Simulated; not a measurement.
Relaxing scandium (fcc)

Theory: DFT, PBE, plane waves (420 eV) with PAW, scalar-relativistic.

k-point mesh 12×12×12, Fermi-Dirac smearing 0.1 eV, no spin polarisation. Cell and atoms relax.

Starting structure:

```
Sc
1.0
     0.00000    2.32086    2.32086
     2.32086    0.00000    2.32086
     2.32086    2.32086    0.00000
Sc
1
Direct
  0.00000 0.00000 0.00000
```

What cell does the relaxation end in?

Fm-3m with a = 4.626 Å; 24.75 Å³ per atom against 25.00 at the start (-1.0 %).

How much energy does the relaxation gain?

0.3 meV per atom.

The PBE relaxation behind this took 6.4 s (wall time) on one thread of Intel Xeon Platinum 8259CL (Skylake/Cascade Lake). The host was shared with other jobs. The program was a development build.
